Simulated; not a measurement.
Theory: DFT PBE, scalar-relativistic, plane waves, PAW. Settings: cutoff 420 eV, Γ-centred meshes spaced at most about 0.3 Å⁻¹, and about 0.25 Å⁻¹ or finer for metals (2π included), Gaussian smearing. No spin polarisation.

These are static total energies at zero pressure.

**Question.** Order these relaxed structures of ZrTa₂C₂ by energy, lowest first, with the energy over the lowest of them.
1.

Space group P-3m1 (No. 164). a = 3.208 Å, b = 3.208 Å, c = 7.700 Å, α = 90.00°, β = 90.00°, γ = 120.00°
```
atom  site  symmetry       x       y       z
  Zr    1a      -3m. 0.0000  0.0000  0.0000
  Ta    2d       3m. 0.3333  0.6667  0.3334
   C    2d       3m. 0.3333  0.6667  0.8112
```

2.

Space group R-3m:H (No. 166). a = 3.198 Å, b = 3.198 Å, c = 23.014 Å, α = 90.00°, β = 90.00°, γ = 120.00°
```csv
atom,site,symmetry,x,y,z
Zr,3a,-3m,0.0000,0.0000,0.0000
Ta,6c,3m,0.3333,0.6667,0.8864
C,6c,3m,0.6667,0.3333,0.7298
```

3.

Space group I4/mmm (No. 139). a = 3.692 Å, b = 3.692 Å, c = 9.716 Å, α = 90.00°, β = 90.00°, γ = 90.00°
```json
{"atom": "Zr", "site": "2a", "symmetry": "4/mmm", "x": "0.0000", "y": "0.0000", "z": "0.0000"}
{"atom": "Ta", "site": "4d", "symmetry": "-4m2", "x": "0.0000", "y": "0.5000", "z": "0.2500"}
{"atom": "C", "site": "4e", "symmetry": "4mm", "x": "0.0000", "y": "0.0000", "z": "0.4217"}
```

**Answer.** 2 (0 meV/atom), 1 (98 meV/atom), 3 (910 meV/atom). Counting C atoms around Ta and Zr (those within 1.25 times the shortest such distance or 1.15 times the sum of covalent radii): cell 2 has Zr 6, Ta 3; cell 1 has Zr 6, Ta 3; cell 3 has Zr 8, Ta 4. Cell 3 holds C–C pairs (shortest 1.52 Å) (bonds between like non-metal atoms; other contacts aren't counted). All come from invented guesses.

Spin–orbit coupling, which can matter for Ta, is left out. Cells relaxed within their symmetry can be saddle points. Some types were kept out of the candidates beforehand, so the set may lack a known form.
